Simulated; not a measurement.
The calculation used DFT PBE, scalar-relativistic, plane waves, PAW. Settings: cutoff 420 eV, Γ-centred meshes spaced at most about 0.3 Å⁻¹, and about 0.25 Å⁻¹ or finer for metals (2π included), Gaussian smearing. Spin is collinear.

Each guess is relaxed in cell and atoms at zero pressure, on a coarse mesh first where it starts far from rest and then on a converged one. The steps can't lower the symmetry of the start, but it can rise. Energies are static (0 K, no zero-point motion).

Two unrelaxed guesses for TiPb3O:

A. (collinear spin from parallel moments)

Space group Pm-3m (No. 221). a = 4.985 Å, b = 4.985 Å, c = 4.985 Å, α = 90.00°, β = 90.00°, γ = 90.00°
```
atom  site  symmetry       x       y       z
  Ti    1a      m-3m  0.0000  0.0000  0.0000
  Pb    3c    4/mm.m  0.0000  0.5000  0.5000
   O    1b      m-3m  0.5000  0.5000  0.5000
```

B. (collinear spin from parallel moments)

Space group Cmmm (No. 65). a = 6.419 Å, b = 6.497 Å, c = 4.573 Å, α = 90.00°, β = 90.00°, γ = 90.00°
| atom | site | symmetry | x | y | z |
| --- | --- | --- | --- | --- | --- |
| Ti | 2d | mmm | 0.0000 | 0.0000 | 0.5000 |
| Pb | 2a | mmm | 0.0000 | 0.0000 | 0.0000 |
| Pb | 4f | ..2/m | 0.2500 | 0.2500 | 0.5000 |
| O | 2b | mmm | 0.5000 | 0.0000 | 0.0000 |

Question: Which guess leads to the lower structure, and by how much?

Answer: A ends lower, by 0.57 eV/atom. A: Pm-3m at 24.8 Å³/atom → Pm-3m (antiperovskite type) at 24.0 Å³/atom; B: Cmmm at 19.1 Å³/atom → Cmmm at 30.7 Å³/atom. Counting Pb or Ti atoms around O (for each partner element, those within 1.25 times its shortest distance or 1.15 times the sum of covalent radii, where it is the nearest in units of that sum or under 1.3; the shortest distance is added where it is long for a bond), the end of A has O 6 and the end of B has O 2 from 3.1 Å. End of A. Conventional cell: a = 4.934 Å. Ti has 12 Pb at 3.49 Å; Pb has 2 O at 2.47 Å, 4 Ti at 3.49 Å and 8 Pb at 3.49 Å; O is surrounded by 6 Pb at 2.47 Å. End of B. Conventional cell: a = 6.151 Å, b = 9.137 Å, c = 5.462 Å. Ti has 6 Pb at 2.73–2.75 Å; Pb on a site of symmetry mmm has 2 Ti at 2.73 Å and 2 O at 3.08 Å; O is surrounded by 2 Pb at 3.08 Å (long contacts); 1 more site not described.

Ends held by symmetry can be saddle points. Even the lowest of the cells shown lies +0.04 eV/atom against the elements. These runs have no spin–orbit coupling, which can matter for Pb. The magnetic state reached may not be the lowest. Some types were kept out of the candidates beforehand, so the set may lack a known form.
